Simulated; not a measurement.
# Ag2S: the cell at several levels of theory

An exercise on one series of results from a longer session: the logs are not shown, and one member is left open.

The runs shown are made with an electronic-structure code. PAW datasets, plane waves, zero pressure. The structure was generated, not taken from experiment, and needn't be the ground state; spin polarisation is off.

## The system as given

This is the cell as the run starts from it, not yet at rest; its lengths are not the crystal's.

Space group Fm-3m (No. 225), cubic; conventional cell a = 5.864 Å, 16.80 Å³ an atom. S has 8 Ag at 2.54 Å; Ag has 4 S at 2.54 Å.

Coordinates:

```
S Ag
1.0
     0.00000    2.93197    2.93197
     2.93197    0.00000    2.93197
     2.93197    2.93197    0.00000
S Ag
1 2
Cartesian
  0.0000 0.0000 0.0000
  1.4660 1.4660 1.4660
  4.3980 4.3980 4.3980
```

The first run:

input.yaml

```yaml
crystal:
  lattice:
    - [0.0, 2.931969419, 2.931969419]
    - [2.931969419, 0.0, 2.931969419]
    - [2.931969419, 2.931969419, 0.0]
  atoms:
    - { symbol: S, position: [0.0, 0.0, 0.0] }
    - { symbol: Ag, position: [0.25, 0.25, 0.25] }
    - { symbol: Ag, position: [0.75, 0.75, 0.75] }
kpoints:
  mp_grid: { grid: [8, 8, 8] }
hamiltonian:
  xc: pbe
scf:
  occupations: { method: fermi_dirac, width: 0.02 }
relax:
  f_tol: 0.005
  cell: {}
```

Command:

```bash
> dft run input.yaml --threads 4 --pin off --max-ram 7372MiB --backend cpu --events-out ev --progress --plain --runs-dir out
```

Among the steps run: Relaxing with PBE; Relaxing with r2SCAN; Relaxation with PBEsol; Relaxing with LDA; HSE06: cell and atoms.

One table of the session follows, with a row left open; its other results are not shown here.

It belongs to the step «The cells side by side». 

```
 level  a (Å)  volume (Å³/atom)
   PBE  6.236            20.208
r2SCAN      ?                 ?
PBEsol  6.092            18.844
   LDA  6.014            18.130
 HSE06  6.229            20.143
```

**Question.** Estimate the row for r2SCAN.

The run gave: a (Å): 6.193; volume (Å³/atom): 19.797. In the column «a (Å)» it lies between PBEsol (6.092) and HSE06 (6.229).

In words: The first relaxation changed the volume by +20.3 % from the start. LDA gives the smallest cell and PBE the largest; they differ by 11.5 % in volume, a mean of 3.7 % in length. The meshes differ: PBE 8×8×8, r2SCAN 6×6×6, PBEsol 6×6×6, LDA 6×6×6, HSE06 4×4×4.

To keep in mind: Warnings in the runs' records: filled band counts differ across k points.

Wall time of the runs with 3 atoms in the input: LDA relaxation, 18 s; PBEsol relaxation, 21 s; PBE relaxation, 23 s; r2SCAN relaxation, 34 s; HSE06 relaxation, 2.7 min. They ran on 4 threads of Intel Xeon at 2.5 GHz (Skylake/Cascade Lake). Each time covers all that its run computed. The hosts were shared with other jobs. The program was a development build.
